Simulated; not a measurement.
# Notes on Fe₂P₂O₇

```
CELL_PARAMETERS angstrom
-4.59944 0.00000 0.00000
-0.73574 -4.33409 3.29420
-0.73574 4.33409 3.29420
ATOMIC_POSITIONS crystal
Fe 0.50000 0.30740 0.69260
Fe 0.50000 0.69260 0.30740
P 0.08800 0.21300 0.21300
P 0.91200 0.78700 0.78700
O 0.78600 0.36900 0.36900
O 0.21400 0.63100 0.63100
O 0.27200 0.07700 0.37300
O 0.72800 0.62700 0.92300
O 0.72800 0.92300 0.62700
O 0.27200 0.37300 0.07700
O 0.00000 0.00000 0.00000
```

The numbers come from plane-wave PAW DFT: r2SCAN, no spin polarisation, 500 eV, 6×5×5 Γ-centred k points, fermi-dirac occupations (width 0.1 eV). Nothing was relaxed.

Problem. How is the charge shared?

Solution. Bader charges in e: Fe +1.39, P +3.86, O -1.63 to -1.47. In the mean P gives up most and O takes most.

Problem. Which atom feels the largest force, and which way?

Solution. The largest is on Fe1 (and as large on other atoms): 1.28 eV/Å, components (0.00, -1.28, 0.00). It makes 130° with the line to a nearest neighbour, O9 at 2.15 Å.

Problem. Is it stable against the elements?

Solution. -1.58 eV an atom against the elements' usual phases (free molecules for gases, crystals otherwise, with no correction for O₂ or N₂), so it is bound against them; other compounds may still compete. Relaxing would lower it.

Problem. Is there a gap, and of what kind?

Solution. The gap is 1.22 eV, indirect (the least direct gap found is 1.24 eV). A semilocal functional usually gives too small a gap.

Origin: a known structure type with other elements, at an estimated volume, so it need not be a known compound. Caveats: no spin polarisation, so a magnetic state may lie lower; atoms or cell far from equilibrium.

The run behind this (11 atoms in its input) took 2.4 min of wall time on one thread (processor not recorded). The program was a development build.
